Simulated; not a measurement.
## TiCl3: reading a single point

```
Cl Ti
1.0
     6.24944    0.00000    0.00000
    -3.12472    5.41217    0.00000
     0.00000    0.00000    5.69691
Cl Ti
6 2
Direct
  0.31705 0.00000 0.25000
  0.31705 0.31705 0.75000
  0.00000 0.31705 0.25000
  0.68295 0.00000 0.75000
  0.68295 0.68295 0.25000
  0.00000 0.68295 0.75000
  0.00000 0.00000 0.00000
  0.00000 0.00000 0.50000
```

Level: PBEsol, no spin polarisation; 420 eV; 6×6×6 Γ-centred mesh; fermi-dirac occupations (width 0.1 eV); the program, fixed geometry.

**Question.** Is it stable against the elements?

**Answer.** -1.69 eV an atom against the elements' usual phases (free molecules for gases, crystals otherwise, with no correction for O₂ or N₂), so it is bound against them; other compounds may still compete. Relaxing would lower it.

**Question.** Which atom feels the largest force, and which way?

**Answer.** The largest is on Cl3 (and as large on other atoms): 0.81 eV/Å, components (0.41, -0.70, 0.00). It makes 36° with the line to a nearest neighbour, Ti7 at 2.44 Å, pointing towards it.

**Question.** What does the stress say?

**Answer.** The pressure is -3.3 GPa (compression positive), so with the atoms held at these fractions the cell would first shrink; the forces are large, so a full relaxation may end otherwise.

**Question.** What happens at the Fermi level?

**Answer.** It is a metal, with about 2.5 states/eV a cell as the mean within 0.25 eV of the Fermi level, mostly Ti d (81 %) and Cl p (16 %).

**Question.** What do density and ELF say about some of the short contacts?

**Answer.** Cl–Ti at 2.44 Å: least valence density 0.39 e/Å³ and ELF 0.18 there. Ti–Ti at 2.85 Å: least valence density 0.24 e/Å³ and ELF 0.32 there. Both are smooth PAW fields, read partly inside the augmentation spheres.

Origin: a known structure type with other elements, at an estimated volume, so it need not be a known compound. Caveats: many states at the Fermi level without spin polarisation, so a magnetic state may lie lower; correlation that this level lacks may open a gap in such a compound.

Time and hardware: the run behind this (8 atoms in its input) took 76 s of wall time on one thread (processor not recorded). The program was a development build.
